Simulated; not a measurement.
Level of theory: DFT PBE, scalar-relativistic, plane waves, PAW. All cells share a 420 eV cutoff and Γ-centred k meshes spaced at most about 0.3 Å⁻¹ (about 0.25 or finer for metals, 2π included). No spin polarisation.

Temperature and zero-point effects are left out.

**Question.** Order these relaxed structures of Sn₃W by energy, lowest first, with the energy over the lowest of them.
A. Space group I4/mmm (No. 139), tetragonal, a = 4.460 Å, c = 8.881 Å. Sn on a site of symmetry 4/mmm is surrounded by 8 Sn at 3.15 Å and 4 W at 3.15 Å; Sn on a site of symmetry -4m2 is surrounded by 4 W at 3.15 Å and 8 Sn at 3.15 Å; W is surrounded by 12 Sn at 3.15 Å.
B. Space group Fm-3m (No. 225), cubic, a = 7.104 Å. Around Sn on a site of symmetry -43m lie 4 Sn at 3.08 Å, 4 W at 3.08 Å and 6 Sn at 3.55 Å; Sn on a site of symmetry m-3m has 8 Sn at 3.08 Å and 6 W at 3.55 Å; W has 8 Sn at 3.08 Å and 6 Sn at 3.55 Å.

**Answer.** A (0 meV/atom), B (27 meV/atom). Forms: A TiAl3 (D0_22) type, I4/mmm; B BiF3 (D0_3) type, Fm-3m. Counting all near atoms (those within 1.25 times the shortest distance at each site; a plus sign parts nearer from farther groups): A has Sn 12, W 12; B has Sn 8+6, W 8+6. Both come from invented guesses. The lowest form computed isn't among them: it has the ReO3 type, space group Pm-3m (No. 221), 36.8 Å³/atom and lies 0.40 eV/atom below the best shown. Even the lowest of the cells shown lies +0.81 eV/atom against the elements.

The k mesh leaves some 4 meV/atom of noise in the energy of each metallic cell. Spin–orbit coupling, which can matter for W, is left out. Cells relaxed within their symmetry can be saddle points. Some structure types and database cells were kept out of the candidates from the start, so a known form may be missing.
